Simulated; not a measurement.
An input:

```yaml
crystal:
  lattice:
    - [2.7393806551, 0.0, 0.0]
    - [-1.3696903275, 2.3723732379, 0.0]
    - [0.0, 0.0, 4.3138178725]
  atoms:
    - { symbol: Os, position: [0.3333333333, 0.6666666667, 0.25] }
    - { symbol: Os, position: [0.6666666667, 0.3333333333, 0.75] }
hamiltonian:
  xc: r2scan
  pseudopotentials:
    kind: paw
    paw:
      Os: "pseudopotentials/Os.paw"
basis:
  ecutwfc: 500
  fft_grid_basis: typed
kpoints:
  mp_grid: { grid: [13, 13, 7], shift: [0, 0, 0] }
magnetization:
  spin_polarized: false
scf:
  occupations: { method: fermi_dirac, width: 0.6 }
  lower_state_search: "off"
output:
  stress: true
  write_density: true
  write_potential: true
  elf: true
  volumetric_format: npy
```

Terminal output

```
band count auto-derived: 23 (N_el = 32.0; filled up to band 16; 20 by the electrons, moments and atoms)
Engine: dft, aarch64-unknown-linux-gnu
Pseudopotentials: kind: paw
Pseudopotential: Os, paw, valence charge 16, recommended cutoff 500 eV (meta_gga) 
Functional definition: r2SCAN
  parameter k0 = 0.174
  parameter k1 = 0.065
  parameter a1 = 4.9479
  exchange = r2scan_x(k0 = k0, k1 = k1, a1 = a1)
  correlation = r2scan_c
Crystal: 2 atoms, lattice volume = 28.035 Å³
Basis set: ecut = 500 eV, 687 PW (Γ), exchange–correlation on 80×80×128 points (64 copies of the dense FFT grid, shifted against one another)
Bands: 23, of which v1, the nominal top of the filled ones, is band 16 counted from 1 (15 counted from 0)
Symmetry: 24 space group operations
Space group: P63/mmc (ITA 194), of the structure as read, at distance tolerance 3.0e-5 Å
k-points: 84 of 1183
Non-local potential: Os, projectors of the file, l = 0: 3, l = 1: 2, l = 2: 2, l = 3: 1
PAW form: soft (Blöchl's): semilocal exchange-correlation on the pseudo side does not see the compensation charge
PAW frozen core: Os, regenerated for the run's functional (the file was generated under x = pbe(κ = 0.804, μ = 0.2195149727645171), c = pbe(β = 0.06672455060314922))
PAW one-centre angular grid: Os, 590 points (default); XC on 160 Gauss nodes
Initial density: superposition of atomic densities (neutral atoms: chi_scale 0, normalization atom), corrected by the library's trained network
Initial wavefunctions: pseudopotential atomic-orbital guess
Functional: x = r2scan, c = r2scan; τ floored in thin density (d = 2e-4 eV/Å³)
SCF iter   1: F=-22796.050586 eV  HF=-22796.000538 eV  |F-HF|=5.00e-2  |Δ(HF+E_count)|=         —  Δρ=1.18e-2  dr2=1.28e-2  dr2_τ=4.24e-2  ethr=1.77e-3  ⟨swp⟩=4.7  Hψ=7837  notcnv=0
SCF iter   2: F=-22796.054117 eV  HF=-22796.050007 eV  |F-HF|=4.11e-3  |Δ(HF+E_count)|=   4.95e-2  Δρ=6.99e-3  dr2=4.34e-3  dr2_τ=6.88e-4  ethr=3.99e-5  ⟨swp⟩=2.0  Hψ=3642  notcnv=0
SCF iter   3: F=-22796.055729 eV  HF=-22796.055556 eV  |F-HF|=1.73e-4  |Δ(HF+E_count)|=   5.55e-3  Δρ=5.74e-4  dr2=5.41e-5  dr2_τ=1.38e-5  ethr=1.36e-5  ⟨swp⟩=2.1  Hψ=3071  notcnv=0
SCF iter   4: F=-22796.055760 eV  HF=-22796.055721 eV  |F-HF|=3.90e-5  |Δ(HF+E_count)|=   1.64e-4  Δρ=2.80e-4  dr2=1.07e-5  dr2_τ=9.83e-7  ethr=1.69e-7  ⟨swp⟩=2.0  Hψ=2727  notcnv=0
SCF iter   5: F=-22796.055770 eV  HF=-22796.055769 eV  |F-HF|=9.14e-7  |Δ(HF+E_count)|=   4.85e-5  Δρ=5.95e-5  dr2=7.06e-7  dr2_τ=6.40e-8  ethr=3.34e-8  ⟨swp⟩=2.3  Hψ=3395  notcnv=0
SCF iter   6: F=-22796.055771 eV  HF=-22796.055771 eV  |F-HF|=2.92e-9  |Δ(HF+E_count)|=   1.29e-6  Δρ=8.79e-6  dr2=1.40e-8  dr2_τ=4.95e-9  ethr=3.13e-10  ⟨swp⟩=9.6  Hψ=13340  notcnv=0
SCF 1 converged in 6 iterations: F = -22796.055771 eV  dr2 = 1.40e-8
SCF converged after 6 iterations
Free energy (F): -22796.055771 eV
Harris-Foulkes:  -22796.055771 eV  (|F-HF|=2.92e-9)
Internal energy: -22794.294814 eV  (E = F + TS)
E sigma→0 (E₀):  -22795.175292 eV
Entropy (-TS):   -1.760957 eV (-880.478 meV/atom)
Fermi energy:    25.809125 eV
--- Per-component energies (eV) ---
  E_band       = -163.177963
  E_kinetic    = 1128.137119
  E_local      = -1576.710788  (includes V_loc(G=0)·N_el)
  E_nonlocal   = -2.407742
  E_hartree    = 656.775659
  E_xc         = -506.159470
  E_vxc        = -628.754120  (∫ρ·V_xc dr)
  E_paw        = -18078.393767  (= ΣΔE_a)
  E_vpaw       = -433.749474  (= ΣTr[D̂ρ^β])
  E_aug_tail   = -0.000300  (compensation charges beyond the density's cutoff)
  E_vtau       = 36.760660  (kinetic-family band-sum trace: ∫τ·v_τ [+ j·A + Jᵃ·Aᵃ] dr)
  E_ewald      = -4414.765499
  E_core_change = -0.770026  (= ΣΔE_core)
  E_smearing   = -1.760957  (= −TS)
  E_closure    = 0.000000  (closes the sum)
  Σ components = -22796.055771   (vs F -22796.055771, Δ=0.00e0)
--- Stress (GPa, compression-positive) ---
        6.303961       0.000000       0.000000
        0.000000       6.303961      -0.000000
        0.000000      -0.000000      11.140102
  P = ⅓ Tr σ = 7.9160 GPa (79.160 kbar)
--- Band table (eV; the first three rows and the last of 84) ---
  k-point 0: bands = ["-62.8076", "-62.6746", "-22.2493", "-21.2457", "-21.2457", "-21.0524", "-21.0524", "-20.9883", "14.3420", "17.6553", "22.6222", "22.6222", "22.9340", "23.5009", "23.5009", "24.1285", "24.1285", "25.7791", "27.5536", "27.5536", "35.3173", "39.6926", "42.2332"]
  k-point 1: bands = ["-62.8011", "-62.6813", "-22.1904", "-21.2362", "-21.2362", "-21.0621", "-21.0621", "-21.0548", "14.6101", "17.6894", "22.4648", "22.4648", "22.7774", "23.3277", "23.3277", "24.5246", "24.5246", "24.9654", "27.5854", "27.5854", "36.4724", "39.1927", "42.6650"]
  k-point 2: bands = ["-62.7828", "-62.6998", "-22.0237", "-21.2385", "-21.2096", "-21.2096", "-21.0891", "-21.0891", "15.3612", "17.6855", "22.2891", "22.2891", "22.3991", "22.9373", "22.9373", "23.4109", "25.3709", "25.3709", "27.5115", "27.5115", "38.7971", "39.1110", "41.1949"]
  k-point 83: bands = ["-62.6707", "-62.6679", "-21.9970", "-21.9869", "-21.7227", "-21.6378", "-21.2304", "-21.2104", "19.5500", "19.5638", "20.5761", "20.8102", "22.0702", "22.2664", "24.1656", "24.6908", "27.4618", "27.7228", "33.2314", "33.9692", "35.6428", "36.4285", "37.5417"]
```

Launched by

```sh
dft run input.yaml --threads 2 --pin off --max-ram 5120MiB --backend cpu --events-out ev --progress --plain --runs-dir out
```

On 2 threads of Arm Neoverse V2 (shared host) this took about 3.6 s of wall time and 7 s of CPU time, with 0.36 GiB at the peak.
